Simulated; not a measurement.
## Relaxation of GdSe from a zincblende start, step by step

Computed with an electronic-structure code (plane waves, PAW, 420 eV cutoff): PBE, scalar-relativistic, collinear spin, Γ-centred 10×10×5 mesh, 0.05 eV Gaussian smearing. The datasets are the program's generated set soft_2.

This is a trial structure; measured cells of the compound in the Crystallography Open Database are in space group Fm-3m (rock salt).

```yaml
crystal:
  lattice:
    - [0.0, 3.2830898629, 3.2830898629]
    - [3.2830898629, 0.0, 3.2830898629]
    - [6.5661797258, 6.5661797258, 0.0]
  atoms:
    - { symbol: Gd, position: [0.0, 0.0, 0.0], spin: 7.46 }
    - { symbol: Se, position: [0.25, 0.25, 0.125] }
    - { symbol: Gd, position: [0.0, 0.0, 0.5], spin: -7.46 }
    - { symbol: Se, position: [0.25, 0.25, 0.625] }
basis:
  ecutwfc: 420
  ecutrho_ratio: 4
kpoints:
  mp_grid: { grid: [10, 10, 5] }
hamiltonian:
  xc: pbe
scf:
  occupations: { method: gaussian, width: 0.05 }
  lower_state_search: "off"
output:
  forces: true
  stress: true
  eigenvalues: true
  populations: true
magnetization:
  spin_polarized: true
relax:
  f_tol: 0.01
  max_steps: 40
  cell: { stress_tol: 0.1, fix: [volume] }
checkpoint:
  read: start.run
```

Launched as:
```sh
dft run input.yaml --threads 2 --pin off --max-ram 2662MiB --backend cpu --events-out ev --progress --plain --runs-dir out
```

Positions (Å) and forces (eV/Å) at the first step:

```xyz
4
Lattice="0.000 3.283 3.283 3.283 0.000 3.283 6.566 6.566 0.000" Properties=species:S:1:pos:R:3:forces:R:3 pbc="T T T"
Gd    0.000    0.000    0.000   -0.025   -0.025    0.025
Se    1.642    1.642    1.642    0.025    0.025   -0.025
Gd    3.283    3.283    0.000   -0.025   -0.025    0.025
Se    4.925    4.925    1.642    0.025    0.025   -0.025
```

**Question.** Where does the relaxation end?

**Answer.** After 4 further evaluations the energy is 1.2 meV/atom lower and the largest force component 0.002 eV/Å; space group R3m. The volume was held, and the pressure there is -0.7 GPa, so this isn't the equilibrium cell.
```xyz
4
Lattice="0.000 3.250 3.250 3.250 0.000 3.250 6.634 6.634 -0.135" Properties=species:S:1:pos:R:3 pbc="T T T"
Gd   -0.017   -0.017    0.017
Se    1.659    1.659    1.591
Gd    3.300    3.300   -0.050
Se    4.976    4.976    1.523
```

The course:

| step | E − E(end) (meV/atom) | largest force component (eV/Å) | P (GPa) | a (Å) | b (Å) | c (Å) | accepted |
| --- | --- | --- | --- | --- | --- | --- | --- |
| 1 | 1.24 | 0.025 | -0.57 | 4.643 | 4.643 | 9.286 | yes |
| 2 | 0.51 | 0.010 | -0.60 | 4.626 | 4.626 | 9.319 | yes |
| 3 | 0.06 | 0.015 | -0.65 | 4.602 | 4.602 | 9.371 | yes |
| 4 | 0.00 | 0.002 | -0.66 | 4.596 | 4.596 | 9.383 | yes |
| 5 | 0.00 | 0.002 | -0.66 | 4.596 | 4.596 | 9.383 | yes |

Late in the path the plane-wave basis is renewed for the changed cell, which shifts energy and pressure at the same geometry (Pulay error), so rows before the renewal hold an offset.

The run read the state of its open shells from an earlier run, which isn't shown.

Step 2 in full:

```xyz
4
Lattice="0.000 3.271 3.271 3.271 0.000 3.271 6.590 6.590 -0.047" Properties=species:S:1:pos:R:3:forces:R:3 pbc="T T T"
Gd   -0.009   -0.009    0.009    0.010    0.010   -0.010
Se    1.650    1.650    1.621   -0.010   -0.010    0.010
Gd    3.286    3.286   -0.015    0.010    0.010   -0.010
Se    4.945    4.945    1.598   -0.010   -0.010    0.010
```

Run time: 5.2 min on 2 threads of Arm Neoverse V1, with other jobs on the host, peak memory 0.86 GiB.

For elements this heavy, spin–orbit coupling would shift levels and gaps; it isn't included here.
